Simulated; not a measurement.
Theory: DFT PBE, scalar-relativistic, plane waves, PAW. All cells share a 420 eV cutoff and Γ-centred k meshes spaced at most about 0.3 Å⁻¹ (about 0.25 or finer for metals, 2π included). No spin polarisation.

Each guess is relaxed in cell and atoms at zero pressure, on a coarse mesh first where it starts far from rest and then on a converged one. The steps can't lower the symmetry of the start, but it can rise. Energies are static (0 K, no zero-point motion).

Two unrelaxed guesses for NaTiPt3:

A.

```xyz
5
Lattice="4.3209 0.0000 0.0000 0.0000 4.3209 0.0000 0.0000 0.0000 4.3209" Properties=species:S:1:pos:R:3 pbc="T T T"
Na    0.0000    0.0000    0.0000
Ti    2.1604    2.1604    2.1604
Pt    0.0000    2.1604    2.1604
Pt    2.1604    0.0000    2.1604
Pt    2.1604    2.1604    0.0000
```

B.

```xyz
5
Lattice="4.3097 0.0000 0.0000 0.0000 4.3097 0.0000 0.0000 0.0000 4.3097" Properties=species:S:1:pos:R:3 pbc="T T T"
Na    0.0000    0.0000    0.0000
Ti    2.1549    2.1549    2.1549
Pt    0.0000    2.1549    2.1549
Pt    2.1549    0.0000    2.1549
Pt    2.1549    2.1549    0.0000
```

Question: Where do they end, and which end is lower?

Answer: Both fall into one structure. A: Pm-3m at 16.1 Å³/atom → Pm-3m (antiperovskite type) at 21.7 Å³/atom; B: Pm-3m at 16.0 Å³/atom → Pm-3m (antiperovskite type) at 21.7 Å³/atom. Conventional cell: a = 4.766 Å. Around Na lie 12 Pt at 3.37 Å; Ti has 6 Pt at 2.38 Å; around Pt lie 2 Ti at 2.38 Å, 4 Na at 3.37 Å and 8 Pt at 3.37 Å.

```cif
data_structure
_symmetry_space_group_name_H-M 'P 1'
_symmetry_Int_Tables_number 1
_cell_length_a 4.7663
_cell_length_b 4.7663
_cell_length_c 4.7663
_cell_angle_alpha 90.000
_cell_angle_beta 90.000
_cell_angle_gamma 90.000
_cell_volume 108.28
loop_
_atom_site_label
_atom_site_type_symbol
_atom_site_fract_x
_atom_site_fract_y
_atom_site_fract_z
_atom_site_occupancy
Na1 Na 0.00000 0.00000 0.00000 1
Ti1 Ti 0.50000 0.50000 0.50000 1
Pt1 Pt 0.00000 0.50000 0.50000 1
Pt2 Pt 0.50000 0.00000 0.50000 1
Pt3 Pt 0.50000 0.50000 0.00000 1
```

Ends held by symmetry can be saddle points. Even the lowest of the cells shown lies +0.20 eV/atom against the elements. These runs have no spin–orbit coupling, which can matter for Pt. Some candidate types were left out of the draw beforehand, so a known form may be missing.
